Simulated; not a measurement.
## Where the states of MoN lie

```cif
data_structure
_symmetry_space_group_name_H-M 'P6_3mc'
_symmetry_Int_Tables_number 186
_cell_length_a 2.9715
_cell_length_b 2.9715
_cell_length_c 6.2179
_cell_angle_alpha 90.000
_cell_angle_beta 90.000
_cell_angle_gamma 120.000
_cell_volume 47.55
loop_
_atom_site_label
_atom_site_type_symbol
_atom_site_symmetry_multiplicity
_atom_site_Wyckoff_symbol
_atom_site_fract_x
_atom_site_fract_y
_atom_site_fract_z
_atom_site_occupancy
Mo1 Mo 2 b 0.33333 0.66667 0.02858 1
N1 N 2 b 0.33333 0.66667 0.34742 1
```

The runs use the primitive cell with vectors (2.972, 0.000, 0.000), (-1.486, 2.573, 0.000), (0.000, 0.000, 6.218) Å, to which the k mesh refers.

The structure comes from a relaxation in the same program, started in the wurtzite type, and has space group P6_3mc. Whether it is a known phase or the ground state wasn't checked.

Method: DFT, PBE, all-electron LAPW, scalar-relativistic.

Numerical set-up: a Γ-centred 13×13×7 k mesh, Fermi–Dirac smearing of 0.05 eV, basis error target 0.5 meV/atom, no spin polarisation.

Q: Which of the resolved shells contributes most within 0.3 eV of the Fermi level?

A: Mo 4d, with 76 % of all states there; N 2p follows with 15 %.

Q: Where is the centre of the filled Mo 4d states between -14 eV and the top of the filled states?

A: -3.45 eV from the Fermi level.

Q: Tabulate the density of states.

A: States per eV and cell, averaged over 0.6 eV, from -7.6 to 3.0 eV, with energies (bin centres) from the Fermi level; empty bins are left out. The partial columns, the largest 3 alone, are projections on Löwdin-orthogonalised atomic shells (those that the program's projection atoms carry: the occupied ones and, for some elements, an empty d or f shell; other empty shells have no column), summed over atoms of an element. Weights on diffuse s and p shells depend on that basis and aren't pure angular character.
```json
{"E (eV)": "-7.4", "total": "1.10", "Mo 4d": "0.47", "N 2p": "0.57", "Mo 5s": "0.04"}
{"E (eV)": "-6.8", "total": "4.66", "Mo 4d": "1.79", "N 2p": "2.52", "Mo 5s": "0.23"}
{"E (eV)": "-6.2", "total": "1.65", "Mo 4d": "0.63", "N 2p": "0.93", "Mo 5s": "0.05"}
{"E (eV)": "-5.6", "total": "3.41", "Mo 4d": "1.17", "N 2p": "2.00", "Mo 5s": "0.14"}
{"E (eV)": "-5.0", "total": "5.25", "Mo 4d": "1.79", "N 2p": "3.23", "Mo 5s": "0.10"}
{"E (eV)": "-4.4", "total": "3.07", "Mo 4d": "1.00", "N 2p": "1.97", "Mo 5s": "0.02"}
{"E (eV)": "-3.8", "total": "0.86", "Mo 4d": "0.26", "N 2p": "0.58", "Mo 5s": "0.00"}
{"E (eV)": "-3.2", "total": "0.04", "Mo 4d": "0.03", "N 2p": "0.00", "Mo 5s": "0.00"}
{"E (eV)": "-2.6", "total": "0.93", "Mo 4d": "0.80", "N 2p": "0.10", "Mo 5s": "0.01"}
{"E (eV)": "-2.0", "total": "2.69", "Mo 4d": "2.28", "N 2p": "0.25", "Mo 5s": "0.09"}
{"E (eV)": "-1.4", "total": "2.38", "Mo 4d": "1.88", "N 2p": "0.28", "Mo 5s": "0.10"}
{"E (eV)": "-0.8", "total": "1.37", "Mo 4d": "1.06", "N 2p": "0.22", "Mo 5s": "0.03"}
{"E (eV)": "-0.2", "total": "2.93", "Mo 4d": "2.31", "N 2p": "0.43", "Mo 5s": "0.07"}
{"E (eV)": "0.4", "total": "3.41", "Mo 4d": "2.55", "N 2p": "0.53", "Mo 5s": "0.15"}
{"E (eV)": "1.0", "total": "2.51", "Mo 4d": "1.77", "N 2p": "0.49", "Mo 5s": "0.12"}
{"E (eV)": "1.6", "total": "2.23", "Mo 4d": "1.61", "N 2p": "0.44", "Mo 5s": "0.07"}
{"E (eV)": "2.2", "total": "2.03", "Mo 4d": "1.46", "N 2p": "0.32", "Mo 5s": "0.04"}
{"E (eV)": "2.8", "total": "3.23", "Mo 4d": "2.29", "N 2p": "0.58", "Mo 5s": "0.05"}
```

Time and hardware: the run behind this (4 atoms in its input) took 4.5 min of wall time on one thread (processor not recorded). Command: `dft run input.yaml --threads 1 --pin off --max-ram 3072MiB --backend cpu --events-out ev --progress --plain --runs-dir out`. The program was a development build.
